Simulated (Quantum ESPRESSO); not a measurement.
Crystal: NiO.

```
CELL_PARAMETERS angstrom
2.50462 0.00000 0.00000
0.00000 2.50462 0.00000
0.00000 0.00000 2.50462
ATOMIC_POSITIONS crystal
Ni 0.00000 0.00000 0.00000
O 0.50000 0.50000 0.50000
```

Measurements of this composition are mostly on another form, of space group No. 225.

Base run:

| Quantity | Value |
| --- | --- |
| Program | Quantum ESPRESSO 7.5 |
| Functional | PBEsol |
| Potentials or basis | PseudoDojo 0.4 SR PBEsol stringent |
| Cutoff | 1415 eV |
| Density cutoff | 5660 eV |
| k mesh | 7 × 7 × 7 |
| Occupations | gaussian, width 0.05 eV |
| Spin | collinear spin, ferromagnetic start |
| Starting moments | [2.0, 0.0] μB |
| Hubbard terms | Ni d U = 6 eV |

Its results: band gap on the k mesh none (metal or under the smearing width); pressure 22.1 GPa; net moment 2.00 μB per cell; site moments Ni +1.37; O +0.66 μB.

After a change of settings the same cell gave: band gap on the k mesh none (metal or under the smearing width); pressure 43.9 GPa; net moment 2.00 μB per cell; site moments Ni +1.47; O +0.52 μB. Which change was it?
A. functional from PBEsol to PW91
B. functional from PBEsol to PBE
C. functional from PBEsol to RPBE
D. functional from PBEsol to LDA

C.

RPBE binds less tightly than PBEsol, so the same cell stands under more pressure.

Caveats: a cell with one magnetic atom can't hold antiferromagnetic order, which such compounds often take; the potentials were made for another functional, which shifts forces and pressure (some runs); the pressure on the cell as given is tens of GPa (some runs).

Time and hardware: 6 timed runs behind this (inputs of 2 atoms) took 16 to 35 s of wall time each (median 20 s), on 2 MPI ranks of Intel Xeon Platinum 8175M (Skylake/Cascade Lake). Among them: LDA+U single point, 16 s; RPBE+U single point, 18 s; PW91+U single point, 21 s; PBE+U single point, 22 s; PBEsol+U single point, 35 s. Launch command: `OMP_NUM_THREADS=1 mpirun -n 2 pw.x -nk 2 -in pw.in > pw.out`. This isn't a like-for-like benchmark. The hosts were shared, so the times are rough.
